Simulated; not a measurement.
**Relaxing CsI3**

Method: DFT PBE, scalar-relativistic, plane waves, PAW. Cutoff 420 eV, Γ-centred k mesh, Gaussian smearing, no spin polarisation in the final step.

The start puts CsI3 on the A15 structure type (Pm-3n, No. 223), with Cs in place of Si, I in place of Cr, at a guessed volume.

```
CELL_PARAMETERS angstrom
7.28648 0.00000 0.00000
0.00000 7.28648 0.00000
0.00000 0.00000 7.28648
ATOMIC_POSITIONS crystal
Cs 0.00000 0.00000 0.00000
Cs 0.50000 0.50000 0.50000
I 0.00000 0.50000 0.25000
I 0.00000 0.50000 0.75000
I 0.25000 0.00000 0.50000
I 0.75000 0.00000 0.50000
I 0.50000 0.75000 0.00000
I 0.50000 0.25000 0.00000
```

Cell and atoms relax at zero pressure; the relaxation can't lower the symmetry of the start.

The zero of energy is the elements' standard structures at the same level; no fitted shifts are applied.

Question: Which crystal results?

Answer: It keeps Pm-3n (No. 223). The result has the A15 structure. Conventional cell: a = 6.966 Å. Around Cs lie 12 I at 3.89 Å; I is coordinated by 2 I at 3.48 Å, 4 Cs at 3.89 Å and 8 I at 4.27 Å.

```cif
data_structure
_symmetry_space_group_name_H-M 'Pm-3n'
_symmetry_Int_Tables_number 223
_cell_length_a 6.9664
_cell_length_b 6.9664
_cell_length_c 6.9664
_cell_angle_alpha 90.000
_cell_angle_beta 90.000
_cell_angle_gamma 90.000
_cell_volume 338.09
loop_
_atom_site_label
_atom_site_type_symbol
_atom_site_symmetry_multiplicity
_atom_site_Wyckoff_symbol
_atom_site_fract_x
_atom_site_fract_y
_atom_site_fract_z
_atom_site_occupancy
Cs1 Cs 2 a 0.00000 0.00000 0.00000 1
I1 I 6 c 0.00000 0.50000 0.25000 1
```

Question: What are its volume, energy, density and gap?

Answer: The volume per atom is 42.26 Å³ and the density is 5.05 g/cm³. The energy over the elements is -0.64 eV/atom and the gap on the 6×6×6 mesh is 0 eV (a metal).

The final run used a 6×6×6 mesh on its 8-atom cell and 0.10 eV smearing. For metals, differences of a few meV/atom aren't resolved. Spin–orbit coupling is left out. A structure relaxed within its symmetry needn't be a true minimum.

Cost: 3 runs of about 5.4 core-minutes in all, on Arm Neoverse V1 (shared hosts).